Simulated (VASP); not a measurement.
# VASP 6.6.1 run: BAs

INCAR

```
LWAVE = .FALSE.
ISMEAR = -1
NELM = 56
ALGO = Damped
IBRION = -1
NBANDS = 11
ISIF = 2
GGA = PE
SIGMA = 0.02
NSW = 0
TIME = 0.5
LASPH = .TRUE.
EDIFF = 1E-7
LCHARG = .FALSE.
ENCUT = 520
PREC = Accurate
LREAL = .FALSE.
```

KPOINTS

```
KPOINTS created by Atomic Simulation Environment
0
Monkhorst-Pack
2 2 2
0 0 0
```

POSCAR

```
B  As
 1.0000000000000000
     0.0422563277000000    2.4341239313999998    2.4341239313999998
     2.4341239313999998    0.0422563277000000    2.4341239313999998
     2.4341239313999998    2.4341239313999998    0.0422563277000000
 B   As
   1   1
Cartesian
  0.0026891203378768  0.0026891203378768  0.0026891203378768
  1.2249369272871229  1.2249369272871229  1.2249369272871229
```

The recommended PBE PAW datasets give the neutral cell 8 valence electrons.

Command

```
mpirun -np 1 vasp_std
```

OSZICAR

```
N       E                     dE             d eps       ncg     rms           ort
DAV:   1     0.307253519370E+02    0.30725E+02   -0.47696E+03    22   0.751E+02
DAV:   2    -0.687298155715E+01   -0.37598E+02   -0.36691E+02    22   0.130E+02
DAV:   3    -0.111776068342E+02   -0.43046E+01   -0.41949E+01    22   0.454E+01
DAV:   4    -0.116998317324E+02   -0.52222E+00   -0.51671E+00    22   0.163E+01
DAV:   5    -0.117658992288E+02   -0.66067E-01   -0.65377E-01    22   0.529E+00
SDA:   6    -0.104507862340E+02    0.13151E+01   -0.98851E+00    22   0.198E+01   0.000E+00
DMP:   7    -0.110694216911E+02   -0.61864E+00   -0.17219E+00    22   0.171E+00   0.521E+00
DMP:   8    -0.111237748560E+02   -0.54353E-01   -0.16411E-01    22   0.737E-01  -0.123E+00
DMP:   9    -0.111324845091E+02   -0.87097E-02   -0.28475E-01    22   0.564E-01   0.152E-02
DMP:  10    -0.111501233034E+02   -0.17639E-01   -0.57893E-02    22   0.717E-02   0.132E-01
DMP:  11    -0.111520469891E+02   -0.19237E-02   -0.75995E-03    22   0.285E-02  -0.398E-02
DMP:  12    -0.111524429409E+02   -0.39595E-03   -0.10380E-02    22   0.205E-02   0.692E-04
DMP:  13    -0.111530893549E+02   -0.64641E-03   -0.23461E-03    22   0.300E-03   0.507E-03
DMP:  14    -0.111531781951E+02   -0.88840E-04   -0.30617E-04    22   0.100E-03  -0.117E-03
DMP:  15    -0.111531932923E+02   -0.15097E-04   -0.36970E-04    22   0.740E-04  -0.625E-07
DMP:  16    -0.111532165336E+02   -0.23241E-04   -0.97733E-05    22   0.127E-04   0.206E-04
DMP:  17    -0.111532205076E+02   -0.39740E-05   -0.10867E-05    22   0.313E-05  -0.287E-05
DMP:  18    -0.111532209449E+02   -0.43738E-06   -0.12067E-05    22   0.256E-05  -0.430E-06
DMP:  19    -0.111532218098E+02   -0.86483E-06   -0.39915E-06    22   0.550E-06   0.745E-06
DMP:  20    -0.111532220575E+02   -0.24772E-06   -0.47648E-07    22   0.107E-06  -0.359E-07
DMP:  21    -0.111532220942E+02   -0.36706E-07   -0.40607E-07    22   0.887E-07  -0.225E-07
   1 F= -.11153222E+02 E0= -.11153222E+02  d E =-.497071E-12
```

From OUTCAR

```
k-points           NKPTS =      2   k-points in BZ     NKDIM =      2   number of bands    NBANDS=     11

   NELECT =       8.0000    total number of electrons

   dimension x,y,z NGX =    28 NGY =   28 NGZ =   28
   dimension x,y,z NGXF=    56 NGYF=   56 NGZF=   56

  energy-cutoff  :      520.00
  volume of cell :       28.09
      direct lattice vectors                 reciprocal lattice vectors
     0.042256328  2.434123931  2.434123931    -0.210840536  0.207242806  0.207242806
     2.434123931  0.042256328  2.434123931     0.207242806 -0.210840536  0.207242806
     2.434123931  2.434123931  0.042256328     0.207242806  0.207242806 -0.210840536

 k-points in reciprocal lattice and weights: KPOINTS created by Atomic Simulation Env
   0.25000000  0.25000000  0.25000000       0.250
  -0.25000000  0.25000000  0.25000000       0.750

 E-fermi :   5.3934

 k-point     1 :       0.2500    0.2500    0.2500
  band No.  band energies     occupation
      1      -8.3935      2.00000
      2       0.8730      2.00000
      3       4.8379      2.00000
      4       4.8379      2.00000
      5       8.9452      0.00000
      6      10.4567      0.00000
      7      10.4567      0.00000
      8      13.4757      0.00000
      9      17.0986      0.00000
     10      17.0992      0.00000
     11      17.2607      0.00000

 k-point     2 :      -0.2500    0.2500    0.2500
  band No.  band energies     occupation
      1      -6.0873      2.00000
      2      -1.8770      2.00000
      3       1.2983      2.00000
      4       2.7992      2.00000
      5       8.2725      0.00000
      6      11.2951      0.00000
      7      13.0923      0.00000
      8      13.5632      0.00000
      9      17.8170      0.00000
     10      20.8896      0.00000
     11      21.1241      0.00000

  Total       -0.0462703     -0.0462703     -0.0462703     -2.1893751     -2.1893751     -2.1893751
  in kB       -2.6388353     -2.6388353     -2.6388353   -124.8620335   -124.8620335   -124.8620335
  external PRESSURE =      -2.6388353 kB  Pullay stress =       0.0000000 kB

 POSITION                                       TOTAL-FORCE (eV/Angst)
 -----------------------------------------------------------------------------------
      0.00269      0.00269      0.00269         0.019011      0.019011      0.019011
      1.22494      1.22494      1.22494        -0.019011     -0.019011     -0.019011
 -----------------------------------------------------------------------------------
    total drift:                                0.000133      0.000133      0.000133

  FREE ENERGIE OF THE ION-ELECTRON SYSTEM (eV)
  ---------------------------------------------------
  free  energy   TOTEN  =       -11.1532220942 eV

  energy  without entropy=      -11.1532220942  energy(sigma->0) =      -11.15322209
```

It converged. Results: gap between bands v and c on the k mesh 3.43 eV; least direct gap on the k mesh 4.11 eV; pressure -0.3 GPa; largest force 0.03 eV/Å. Band v is the last that the valence electrons fill when counted band by band, and c is the next.

These settings aren't sound, so the numbers aren't properties of the crystal. The shifted mesh misses Γ, so a band edge there is missed.

On sound settings PBE gives a gap of 1.13 eV on its mesh and a pressure of -0.7 GPa for the intended cell.

The run took about 5.9 s on one core of a shared host (Intel Xeon Platinum 8488C) and held 0.14 GiB at most.
